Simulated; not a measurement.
**5 guesses for HfBrF3 and where they end**

All numbers below come from an electronic-structure code, DFT PBE, scalar-relativistic, plane waves, PAW. All cells share a 420 eV cutoff and Γ-centred k meshes spaced at most about 0.3 Å⁻¹ (about 0.25 or finer for metals, 2π included). No spin polarisation in the final relaxations.

Each guess was relaxed in cell and atoms at zero pressure, within the symmetry of its start. These are static total energies at zero pressure. Coordination counts Br or F atoms around Hf (for each partner element, those within 1.25 times its shortest distance or 1.15 times the sum of covalent radii, where it is the nearest in units of that sum or under 1.3; a plus sign parts groups by distance over the sum of covalent radii).

| guess | made from | start group | V start (Å³/atom) | end group | V end (Å³/atom) | coordination at the end | gap on mesh (eV) | E over the lowest end (meV/atom) |
| --- | --- | --- | --- | --- | --- | --- | --- | --- |
| 1 | GaNi3As type | P-6m2 | 16.2 | P-6m2 | 15.0 | Hf 9 | 0 | 636 |
| 2 | K3BrO type | Pm-3m | 16.3 | ? | ? | ? | ? | ? |
| 3 | NaIO3 type | Cmmm | 14.4 | Cmmm | 15.0 | Hf 6+8 | 0.68 | 178 |
| 4 | RbIO3 type | R3m | 14.4 | R3m | 14.7 | Hf 7 | 2.81 | 0 |
| 5 | RbNbO3 type | P4mm | 14.4 | P4mm | 16.4 | Hf 9 | 3.06 | 8 |

Guess 2 as it starts:

```
CELL_PARAMETERS angstrom
4.33609 0.00000 0.00000
0.00000 4.33609 0.00000
0.00000 0.00000 4.33609
ATOMIC_POSITIONS crystal
Hf 0.00000 0.00000 0.00000
Br 0.50000 0.50000 0.50000
F 0.00000 0.00000 0.50000
F 0.00000 0.50000 0.00000
F 0.50000 0.00000 0.00000
```

**Question.** Fill in the missing row: what does this guess relax into, and where does it rank?

**Answer.** It ends in the cubic perovskite type, space group Pm-3m (No. 221), with a = 4.221 Å, 15.0 Å³/atom and a gap of 0.71 eV. It lies 178 meV/atom over the lowest end, within the noise of guess 3 and below guess 1. Counting Br or F atoms around Hf, this end has Hf 6+8 and the lowest (guess 4) has Hf 7.

Space group Pm-3m (No. 221). a = 4.221 Å, b = 4.221 Å, c = 4.221 Å, α = 90.00°, β = 90.00°, γ = 90.00°
```json
{"atom": "Hf", "site": "1a", "symmetry": "m-3m", "x": "0.0000", "y": "0.0000", "z": "0.0000"}
{"atom": "Br", "site": "1b", "symmetry": "m-3m", "x": "0.5000", "y": "0.5000", "z": "0.5000"}
{"atom": "F", "site": "3d", "symmetry": "4/mm.m", "x": "0.0000", "y": "0.0000", "z": "0.5000"}
```

The zero of energy is the elements' standard structures at the same level (F₂ as a molecule); no fitted shifts are applied. The references include crystalline Br.

**Question.** Is the lowest end bound against the elements?

**Answer.** Yes: its formation energy is −2.887 eV/atom. Whether it is stable depends on the other phases of the system, which aren't compared here.

The k mesh leaves some 4 meV/atom of noise in the energy of each metallic cell. Weakly bound directions are ill-defined at this level, which has no dispersion term (P4mm, P-6m2), and this can change margins and order among such cells. These runs have no spin–orbit coupling, which can matter for Hf. Kohn–Sham gaps at this level usually fall short of measured ones. The reference form of Br is held partly by dispersion forces, which this level lacks. With atoms moved at random, R3m came back. Other cells relaxed within their symmetry can be saddle points. A lower structure may well exist outside this small set. Some structure types and database cells were kept out of the candidates from the start, so a known form may be missing.

Cost: 5 of the runs behind this (PBE cell relaxation; inputs of 5 atoms) took 11 s to 2 min of wall time each (median 42 s), on one thread of Intel Xeon Platinum 8488C (Sapphire Rapids). Launch command: `dft run input.yaml --threads 1 --pin off --max-ram 2560MiB --backend cpu --events-out ev --progress --plain --runs-dir out`. The hosts were shared with other jobs. The program was a development build.
